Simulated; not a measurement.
## Ru, diamond: geometry optimisation

Method: DFT, PBEsol, plane waves (420 eV) with PAW, scalar-relativistic. The PAW files were generated under PBE, with cores re-solved for the functional.

k-point mesh 10×10×10, Fermi-Dirac smearing 0.1 eV, no spin polarisation. Cell and atoms relax.

Starting structure:

```
Ru
1.0
     0.00000    2.63517    2.63517
     2.63517    0.00000    2.63517
     2.63517    2.63517    0.00000
Ru
2
Direct
  0.12500 0.12500 0.12500
  0.87500 0.87500 0.87500
```

**Question.** What cell does the relaxation end in?

**Answer.** Fd-3m with a = 5.392 Å; 19.59 Å³ per atom against 18.30 at the start (7.1 %).

**Question.** How much energy does the relaxation gain?

**Answer.** 55.2 meV per atom.

Cost: the PBEsol relaxation behind this (2 atoms in its input) took 5.4 s of wall time on 2 threads (processor not recorded). The program was a development build.
